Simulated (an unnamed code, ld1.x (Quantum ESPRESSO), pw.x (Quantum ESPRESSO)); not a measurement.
Equation-of-state test of one TM potential (Au)

ld1.x (Quantum ESPRESSO) 7.5 input, shortened:

```
&input
   title='Au', zed=79., rel=1, dft='PW', iswitch=3,
   config='[Xe] 4f14 5d10 6s0 6p0'
 /
 &inputp
   pseudotype=2, tm=.true., lloc=1,
   nlcc=.false.
 /
3
6S  1  0   0.00   0.00  2.25  2.25  0.0
5D  3  2  10.00   0.00  1.25  1.25  0.0
6P  2  1   0.00   0.00  4.52  4.52  0.0
 &test
   configts(1)='5d10 6s0 6p0'
 /
```

Crystal test: bcc Au in pw.x 7.5, no spin, 14³ k-points, Fermi–Dirac smearing 0.01 Ry, cutoffs 110/440 Ry. The reference is all-electron LAPW (unnamed code) with the same functional, mesh and smearing; V0 and B0 come from Birch–Murnaghan fits to the pressures at five volumes. Errors are pseudo minus all-electron; Δ is the rms difference of the E(V) curves that follow from these fits, minima aligned, over ±6 % about the mean V0. Mesh and smearing are coarse, so the numbers serve the comparison and aren't converged zero-temperature values; the lattice is a test structure that the element need not adopt.

All-electron: a0 = 3.214 Å (V0 = 16.60 Å³/atom), B0 = 191.7 GPa.

**Question.** How far does the potential miss the all-electron equation of state?

**Answer.** mean pressure error (GPa): -70.70. The pressure does not cross zero within the volumes sampled, so no fit is given. The largest radius (4.52 bohr) exceeds half the bond length (2.63 bohr), so the spheres overlap, which is one possible source of error among others. This is a poor potential for the solid. The pseudo pressure rises with volume over the whole range, a mechanical instability. Atomic configuration tests: 2 of 9 tests not solved or not reliable.

```csv
V (Å³/atom),P all-electron (GPa),P pseudo (GPa)
15.767,11.43,-71.56
16.182,5.24,-71.21
16.597,0.01,-70.28
17.012,-4.39,-68.94
17.427,-8.11,-67.32
```

**Question.** At the middle volume, how do free energy and pressure move when the wave cutoff is lowered (ecutrho kept at four times it)?

**Answer.**

```tsv
cutoff (Ry)	shift of F (meV/atom)	shift of P (GPa)
50	+160.7	-0.12
66	+78.8	-2.88
88	+3.2	-0.39
```

The run at the middle volume (104 k-points, 7 iterations) took about 22 s on one core of a shared host (Neoverse-V2, 32 threads, 247 GiB, load 11).
